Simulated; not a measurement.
A crystal relaxed with r2SCAN has space group P-4m2 (No. 115) and a = 4.156 Å, c = 5.914 Å.

```
atom  site       x       y       z
  Ga    1a  0.0000  0.0000  0.0000
  As    2g  0.0000  0.5000  0.2301
  Xx    1c  0.5000  0.5000  0.5000
```

The r2SCAN gap is direct at Γ: 0.30 eV. HSE06 gives a direct gap of 0.66 eV at Γ. PBE gives a gap of zero: filled and empty bands touch at Γ. Meshes: r2SCAN 6×6×4, HSE06 4×4×4, PBE 6×6×4.

**Question.** Which element is Xx?
A. B
B. Al
C. Tl
D. In

**Answer.** D. Xx is In: an ordered 4-atom cell of InGaAs2 on the zincblende lattice (P-4m2). Ga is surrounded by 4 As at 2.48 Å; As is surrounded by 2 Ga at 2.48 Å and 2 In at 2.62 Å; In is surrounded by 4 As at 2.62 Å.

These are computed values for a spin-unpolarised cell that may be hypothetical; none is a measurement.

No spin-orbit coupling is included; it can move band edges with weight on the heavy atoms by tenths of an eV.

The meshes of the hybrids are coarse, so their gaps aren't converged to the digits shown.

Wall times with 4 atoms in the input: PBE band structure, 13 s; r2SCAN single point, 16 s; PBE relaxation, 33 s; r2SCAN relaxation, 51 s; HSE06 single point, 2.3 min. They ran on 2 threads of Arm Neoverse V1. Each time covers all that its run computed. The hosts were shared with other jobs. The program was a development build.
